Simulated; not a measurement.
A plane-wave DFT run (scalar-relativistic PAW potentials unless the input names others): input and command.

```yaml
crystal:
  lattice:
    - [7.7615042062, 0.0, 0.0]
    - [0.0, 4.472561397, 0.0]
    - [0.0, 0.0, 5.9581141967]
  atoms:
    - { symbol: Cs, position: [0.1896400185, 0.25, 0.151320383] }
    - { symbol: Cs, position: [0.8103599815, 0.75, 0.848679617] }
    - { symbol: Cs, position: [0.3103599815, 0.75, 0.651320383] }
    - { symbol: Cs, position: [0.6896400185, 0.25, 0.348679617] }
    - { symbol: O, position: [0.0369303631, 0.25, 0.6330449307], spin: 1.08 }
    - { symbol: O, position: [0.9630696369, 0.75, 0.3669550693], spin: 1.08 }
    - { symbol: O, position: [0.4630696369, 0.75, 0.1330449307], spin: 1.08 }
    - { symbol: O, position: [0.5369303631, 0.25, 0.8669550693], spin: 1.08 }
basis:
  ecutwfc: 420
kpoints:
  mp_grid: { grid: [6, 8, 6] }
hamiltonian:
  xc: pbe
scf:
  occupations: { method: gaussian, width: 0.01 }
  max_iter: 75
output:
  forces: true
  eigenvalues: true
  stress: true
magnetization:
  spin_polarized: true
total_charge: -4
```

```bash
dft run input.yaml --threads 1 --pin off --max-ram 2560MiB --backend cpu --events-out ev --progress --plain --runs-dir out
```

Abridged log:
```
Basis set: ecut = 420 eV, 4033 PW (Γ), exchange–correlation on 108×60×80 points (8 copies of the dense FFT grid, shifted against one another)
Bands: 43, of which v1, the nominal top of the filled ones, is band 32 counted from 1 (31 counted from 0)
Symmetry: 8 space group operations
k-points: 80 of 288
SCF iter   1: F=—  HF=-24946.673983 eV  |F-HF|=—  |Δ(HF+E_count)|=         —  Δρ=1.70e-1 (↑1.70e-1 ↓1.20e-1) dr2=2.30e2  dr2_m=1.26e0  M=1.719 μB ∫|m|=2.704 μB  β_m=0.30  ethr=3.10e-3  ⟨swp⟩=10.8  Hψ=42127  notcnv=0
spin=Collinear: Kerker preconditioning applied to the charge; magnetization (m = ρ↑ − ρ↓) channel mixes plain (no charge-response kernel on spin).
SCF iter   2: F=—  HF=-24920.556440 eV  |F-HF|=—  |Δ(HF+E_count)|=    2.61e1  Δρ=4.06e-2 (↑2.10e-2 ↓4.06e-2) dr2=1.93e0  dr2_m=1.62e0  M=0.000 μB ∫|m|=1.402 μB  β_m=0.30  ethr=3.10e-3  ⟨swp⟩=3.8  Hψ=17242  notcnv=0  defer=829
spin=Collinear: Resta preconditioning applied to the charge; magnetization (m = ρ↑ − ρ↓) channel mixes plain (no charge-response kernel on spin).
SCF iter   3: F=—  HF=-24920.994777 eV  |F-HF|=—  |Δ(HF+E_count)|=   4.38e-1  Δρ=2.56e-2 (↑2.04e-2 ↓2.56e-2) dr2=5.71e-1  dr2_m=9.27e-1  M=0.000 μB ∫|m|=1.180 μB  β_m=0.30  ethr=3.01e-3  ⟨swp⟩=1.9  Hψ=8914  notcnv=0  defer=892
SCF iter   4: F=—  HF=-24921.477463 eV  |F-HF|=—  |Δ(HF+E_count)|=   4.83e-1  Δρ=2.35e-2 (↑2.35e-2 ↓1.02e-2) dr2=4.04e-1  dr2_m=5.12e-1  M=0.000 μB ∫|m|=1.064 μB  β_m=0.30  ethr=8.92e-4  ⟨swp⟩=3.0  Hψ=12933  notcnv=0  defer=906
SCF iter   5: F=—  HF=-24921.535309 eV  |F-HF|=—  |Δ(HF+E_count)|=   5.78e-2  Δρ=1.57e-2 (↑1.06e-2 ↓1.57e-2) dr2=7.71e-2  dr2_m=3.26e-1  M=0.000 μB ∫|m|=0.824 μB  β_m=0.30  ethr=6.31e-4  ⟨swp⟩=2.0  Hψ=11248  notcnv=0  defer=905
SCF iter   6: F=—  HF=-24921.591181 eV  |F-HF|=—  |Δ(HF+E_count)|=   5.59e-2  Δρ=1.03e-2 (↑1.02e-2 ↓1.03e-2) dr2=4.41e-3  dr2_m=1.98e-1  M=0.000 μB ∫|m|=0.688 μB  β_m=0.30  ethr=1.20e-4  ⟨swp⟩=2.1  Hψ=9281  notcnv=0  defer=897
Mixer restart at iter 6: flushing history
spin-set hold released at iteration 6 (site moments contracting): the magnetisation degrees of freedom join the quasi-Newton model from the next iteration; the mixer history was flushed
SCF iter   7: F=—  HF=-24921.631183 eV  |F-HF|=—  |Δ(HF+E_count)|=   4.00e-2  Δρ=8.11e-3 (↑8.11e-3 ↓7.98e-3) dr2=2.58e-3  dr2_m=1.22e-1  M=0.000 μB ∫|m|=0.573 μB  β_m=0.59  ethr=6.89e-6  ⟨swp⟩=2.0  Hψ=11962  notcnv=0  defer=897
SCF iter   8: F=—  HF=-24921.697481 eV  |F-HF|=—  |Δ(HF+E_count)|=   6.63e-2  Δρ=1.81e-3 (↑7.18e-4 ↓1.81e-3) dr2=2.91e-3  dr2_m=3.00e-3  M=0.000 μB ∫|m|=0.138 μB  β_m=0.62  ethr=4.03e-6  ⟨swp⟩=3.3  Hψ=14378  notcnv=0  defer=897
SCF iter   9: F=—  HF=-24921.699392 eV  |F-HF|=—  |Δ(HF+E_count)|=   1.91e-3  Δρ=6.72e-4 (↑6.72e-4 ↓2.86e-4) dr2=5.90e-4  dr2_m=3.79e-4  M=0.000 μB ∫|m|=0.064 μB  β_m=0.68  ethr=4.03e-6  ⟨swp⟩=2.0  Hψ=9428  notcnv=0  defer=897
SCF iter  10: F=—  HF=-24921.700158 eV  |F-HF|=—  |Δ(HF+E_count)|=   7.66e-4  Δρ=2.22e-4 (↑1.64e-4 ↓2.22e-4) dr2=1.09e-5  dr2_m=6.90e-5  M=0.000 μB ∫|m|=0.028 μB  β_m=0.84  ethr=9.22e-7  ⟨swp⟩=2.2  Hψ=11051  notcnv=0  defer=897
SCF iter  11: F=—  HF=-24921.700369 eV  |F-HF|=—  |Δ(HF+E_count)|=   2.11e-4  Δρ=2.20e-5 (↑1.74e-5 ↓2.20e-5) dr2=3.39e-7  dr2_m=6.65e-7  M=0.000 μB ∫|m|=0.002 μB  β_m=0.92  ethr=1.70e-8  ⟨swp⟩=3.0  Hψ=15512  notcnv=0  defer=897
SCF iter  12: F=—  HF=-24921.700371 eV  |F-HF|=—  |Δ(HF+E_count)|=   1.85e-6  Δρ=2.93e-6 (↑2.87e-6 ↓2.93e-6) dr2=1.34e-8  dr2_m=1.35e-8  M=0.000 μB ∫|m|=0.000 μB  β_m=0.96  ethr=1.56e-10  ⟨swp⟩=15.0  Hψ=41278  notcnv=0
SCF iter  13: F=—  HF=-24921.700371 eV  |F-HF|=—  |Δ(HF+E_count)|=   3.38e-8  Δρ=3.59e-7 (↑2.88e-7 ↓3.59e-7) dr2=3.78e-10  dr2_m=1.32e-10  M=0.000 μB ∫|m|=0.000 μB  β_m=0.98  ethr=2.09e-11  ⟨swp⟩=3.1  Hψ=17725  notcnv=0
SCF iter  14: F=-24921.700371 eV  HF=-24921.700371 eV  |F-HF|=2.91e-11  |Δ(HF+E_count)|=  5.20e-10  Δρ=5.93e-8 (↑5.93e-8 ↓5.90e-8) dr2=1.68e-11  dr2_m=3.58e-12  M=0.000 μB ∫|m|=0.000 μB  ethr=1.00e-12  ⟨swp⟩=2.0  Hψ=12640  notcnv=0
SCF 1 converged in 14 iterations: F = -24921.700371 eV  dr2 = 1.68e-11
WARN: the starting moments were not kept: the SCF closed with an absolute magnetisation of 4.9e-6 μB, where they sum to 4.32 μB in size (4 sites). That is at most 0.1 of that sum. Measured as dr2_m measures the in/out step, that magnetisation stands 1.6e-12 eV from none, at or under the dr2_threshold of 1.0e-7 eV: it is no larger than a step whose dr2_m would equal this threshold. The system may hold no moment; this SCF shows only that its start led to no more than that. To try another start: raise the starting moments (crystal.atoms[].spin, magnetization.per_species, magnetization.initial_mag ...
SCF converged after 14 iterations
Magnetization: 0.0000 μB (32.0000 up, 32.0000 down)
Absolute magnetization: 0.0000 μB (∫|ρ↑−ρ↓|, with the PAW one-centre terms)
Spin contamination: 0.0000 ħ² per cell (⟨S²⟩ above its minimum at these occupations)
Per-site moments (μB) at R_I (Å): [(7.91956739e-8, 1.27252387), (7.91956739e-8, 1.27252387), (7.91956740e-8, 1.27252387), (7.91956739e-8, 1.27252387), (-4.43880071e-7, 1.15522565), (-4.43880071e-7, 1.15522565), (-4.43880071e-7, 1.15522565), (-4.43880071e-7, 1.15522565)]
Free energy (F): -24921.700371 eV
Harris-Foulkes:  -24921.700371 eV  (|F-HF|=2.91e-11)
Internal energy: -24921.700371 eV  (E = F + TS)
E sigma→0 (E₀):  -24921.700371 eV
Fermi energy:    7.684022 eV
--- Forces (eV/Å), atoms counted from 1 ---
  atom   1  Cs     0.14987311     0.00000000     0.08963234
  atom   2  Cs    -0.14987311     0.00000000    -0.08963234
  atom   3  Cs    -0.14987311     0.00000000     0.08963234
  atom   4  Cs     0.14987311     0.00000000    -0.08963234
  atom   5  O      0.70280568     0.00000000     2.03634207
  atom   6  O     -0.70280568     0.00000000    -2.03634207
  atom   7  O     -0.70280568     0.00000000     2.03634207
  atom   8  O      0.70280568     0.00000000    -2.03634207
--- Stress (GPa, compression-positive) ---
      -19.175675       0.000000       0.000000
        0.000000      -9.430389       0.000000
        0.000000       0.000000     -15.634161
  P = ⅓ Tr σ = -14.7467 GPa (-147.467 kbar)
```

Question: Find the fault.

Answer: The fault is a net charge on a solid that should be neutral, 4 electrons a cell too many, offset by a uniform background, so that energy and pressure hang on that convention (total_charge: not typed → -4, the first being the value of the sound run). Setting it back cures it. The run converged all the same, with a total energy on another zero, pressure -14.75 GPa (with the neutralising background of the charged cell), largest force 2.154 eV/Å, gap on the mesh 1.22 eV, so convergence alone doesn't show that an input is right. A reference run on usual settings, whose relaxation ended at this geometry, converged, and the end of its own relaxation has pressure -0.04 GPa, largest force 0.004 eV/Å, gap on the mesh 0.23 eV.

Time: 2.5 min on 1 thread of Arm Neoverse V2, on a shared host, peak memory 1.1 GiB.